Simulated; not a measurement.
**One structure, 3 elements: Ca3V, Ca3Nb, Ca3Ta**

Plane-wave DFT with scalar-relativistic PAW potentials, cutoff 420 eV, Γ-centred meshes chosen by cell and gap, Gaussian smearing with energies taken to zero width. Every cell was relaxed (cell and atoms) in a run of its own, within the symmetry of its start. Functional: PBE.

All members share space group Pm-3n and the same sites; only the element on one set of sites changes (V, Nb, Ta). Members needn't be the stable form of their composition. Energies over the elements, where given, are against the elements' standard states in the same functional (H₂, N₂, O₂ and halogens uncorrected, Hg as a solid). The first member:

Space group Pm-3n (No. 223). a = 6.441 Å, b = 6.441 Å, c = 6.441 Å, α = 90.00°, β = 90.00°, γ = 90.00°
| atom | site | symmetry | x | y | z |
| --- | --- | --- | --- | --- | --- |
| Ca | 6c | -4m.2 | 0.0000 | 0.5000 | 0.2500 |
| V | 2a | m-3. | 0.0000 | 0.0000 | 0.0000 |

How do size, gap and binding change down the group?

| compound | V (Å³/atom) | a (Å) | energy over elements (eV/atom) | largest moment (μB) |
| --- | --- | --- | --- | --- |
| Ca3V | 33.39 | 6.441 | 0.535 | 3.36 |
| Ca3Nb | 31.78 | 6.335 | 0.752 | no spin |
| Ca3Ta | 31.43 | 6.312 | 0.861 | no spin |

Over the series the volume shrinks at each step down the group; all are metallic on the mesh; none is bound against its elements in this structure, and V comes closest. Ta is no larger than Nb here (31.43 against 31.78 Å³/atom), as one expects from the lanthanide contraction and relativistic shrinking of 6s.

Spin-orbit coupling is left out, which matters for the bands of heavy elements. Magnetic cells started from one order each; another order can shift an energy by tens of meV per atom.

Timing: 7 timed runs behind this needed 4 s to 2.1 min of wall time each (median 5.4 s), on one thread of Arm Neoverse V2 or Intel Xeon 6975P-C (Granite Rapids), where recorded. Launch command of the longest: `dft run input.yaml --threads 1 --pin off --max-ram 2560MiB --backend cpu --events-out ev --progress --plain --runs-dir out`. Some hosts were shared with other jobs. The program was a development build.
